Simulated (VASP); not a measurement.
Set up this calculation in VASP 6.6.1, as the native input.

| Property | Result |
| --- | --- |
| Task | atomic charges |
| Functional | PBE |
| Dispersion | TS |
| Potentials or basis | VASP PAW PBE potentials, release 64 (Cl, Cs_sv) |
| Cutoff | 520 eV |
| k mesh | 1 × 1 × 1 |
| Occupations | gaussian, width 0.01 eV |
| Spin | no spin polarisation |
| Further INCAR settings | ALGO = Fast; EDIFF = 1e-06 |

The structure of ClCs lies in POSCAR:

```
CsCl
1.0
    9.0000000000      0.0000000000      0.0000000000
    0.0000000000      9.0000000000      0.0000000000
    0.0000000000      0.0000000000     12.0000000000
Cl Cs
1 1
Direct
    0.5014444400      0.5023333300      0.3817386700
    0.5014444400      0.5023333300      0.6239280000
```

The input as run:

INCAR

```
PREC = Accurate
ENCUT = 520
EDIFF = 1E-6
ISMEAR = 0
SIGMA = 0.01
LREAL = F
LASPH = T
NELM = 100
ALGO = Fast
ISIF = 2
LWAVE = F
LCHARG = T
GGA = PE
IVDW = 2
LORBIT = 11
LELF = T
LVHAR = T
LVACPOTAV = T
```

KPOINTS

```
Automatic mesh
0
Gamma
  1 1 1
```

Potentials or basis: VASP PAW PBE potentials, release 64 (Cl, Cs_sv).

Run with:

```sh
$ cat potpaw_PBE.64/Cl/POTCAR potpaw_PBE.64/Cs_sv/POTCAR > POTCAR
$ mpirun -np 1 vasp_gam > vasp.out
```

It gave:

The largest force is 0.098 eV/Å, the gap between the frontier levels is 3.19 eV and the valence electrons inside the program's atomic spheres are Cl 5.12; Cs 6.57. The hirshfeld charges are Cl -0.59; Cs +0.59 e and the dispersion energy per atom is -0.009 eV.

Caveat: spin-orbit coupling is left out, which moves the levels of the heavy elements.

Run time: 100 s on 1 thread of Intel(R) Xeon(R) Platinum 8488C (Sapphire Rapids), on a shared host, peak memory 0.83 GiB.
